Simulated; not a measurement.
Notes on RbYSe2

```
Se Y Rb
1.0
     2.11523    3.66524    0.00012
    -2.11389    3.66447   -0.00206
     0.00357   -2.44529    7.78533
Se Y Rb
2 1 1
Direct
  0.21252 0.26583 0.69024
  0.70661 0.80917 0.27165
  0.51355 0.46370 0.52894
  0.04244 0.98447 0.99183
```

The numbers come from plane-wave PAW DFT: r2SCAN, no spin polarisation, 500 eV, 5×5×3 Γ-centred k points, fermi-dirac occupations (width 0.1 eV). Nothing was relaxed.

- Band edges: Within 0.7 eV of the edges, the states project mainly on Se p (88 %) below the gap and on Y d (74 %) above it.
- Forces: The largest is on Y3: 3.81 eV/Å, components (-0.67, 1.30, -3.52). It makes 137° with the line to a nearest neighbour, Se1 at 2.56 Å, pointing away from it.
- Electronic structure: The gap on the k mesh is 1.89 eV; the mesh may miss the band edges, so the true gap of this level can be smaller.
- Contacts: Se–Y at 2.56 Å: least valence density 0.45 e/Å³ and ELF 0.29 there. Se–Rb at 3.02 Å: least valence density 0.17 e/Å³ and ELF 0.09 there, a closed-shell (ionic or weak) contact. Both are smooth PAW fields, read partly inside the augmentation spheres.
- Stress: The pressure is 2.6 GPa (compression positive), so with the atoms held at these fractions the cell would first expand; the forces are large, so a full relaxation may end otherwise. The principal stresses -1.1, 2.6, 6.2 GPa differ, so its shape would change too.
- Charges: Bader charges in e: Rb +0.77, Y +1.94, Se -1.36. In the mean Y gives up most and Se takes most.

Origin: a known structure type with other elements, at an estimated volume, so it need not be a known compound. Caveats: an odd or shifted mesh can miss the band edges, so this level's true gap may be smaller; atoms or cell far from equilibrium.

Cost: the run behind this (4 atoms in its input) took 50 s of wall time on one thread (processor not recorded). The program was a development build.
